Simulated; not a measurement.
The cell is HgF2 (1T monolayer); cell and atoms were relaxed with r2SCAN. In-plane lattice: a = 3.642 Å, b = 3.642 Å, γ = 120.0°; thickness between the outer nuclei 1.95 Å. Hg is surrounded by 6 F at 2.32 Å; F is surrounded by 3 Hg at 2.32 Å.

```xyz
3
Lattice="3.6416 0.0000 0.0000 -1.8208 3.1537 0.0000 0.0000 0.0000 28.0274" Properties=species:S:1:pos:R:3 pbc="T T F"
Hg    0.0000    0.0000    9.0000
F     0.0000    2.1025    9.9758
F     1.8208    1.0512    8.0242
```
Two periodic directions, a and b.

The questions ask for values computed with a PAW code on this geometry. The calculation is non-magnetic, and the structure need not be a phase that has been made.

Given (12×12×1 mesh): PBE gives a direct gap of 1.85 eV at Γ.

Question: How does the gap change from PBE to PBE+SOC (12×12×1)?

Answer: The PBE+SOC gap is direct at Γ: 1.59 eV. The gap differs by -0.26 eV from PBE's.

Question: Estimate the gap with PBE0 on 6×6×1.

Answer: The PBE0 gap is direct at Γ: 4.38 eV. The gap differs by +2.53 eV from PBE's.

Question: Order these levels by the gap that they give, smallest first.
A. LDA
B. Hartree-Fock
C. HSE06
D. PBE
E. r2SCAN
F. PBE0
G. r2SCAN0

Answer: A (1.71 eV), D (1.85 eV), E (2.32 eV), C (3.62 eV), F (4.38 eV), G (4.75 eV), B (12.88 eV).

Only the levels marked +SOC include spin-orbit coupling.

The meshes of the hybrids are coarse, so their gaps aren't converged to the digits shown.

Run times: 10 timed runs behind this (inputs of 3 atoms) took 4.8 to 40 s of wall time each (median 22 s), on 2 threads of AMD EPYC 7R13 (Zen 3), plus one NVIDIA H100 GPU for 7 of the runs. For example: LDA single point, 4.8 s on 2 threads; r2SCAN0 single point, 40 s on one NVIDIA H100 GPU, with 2 threads. This isn't a like-for-like benchmark. The hosts were shared with other jobs. The program was a development build.
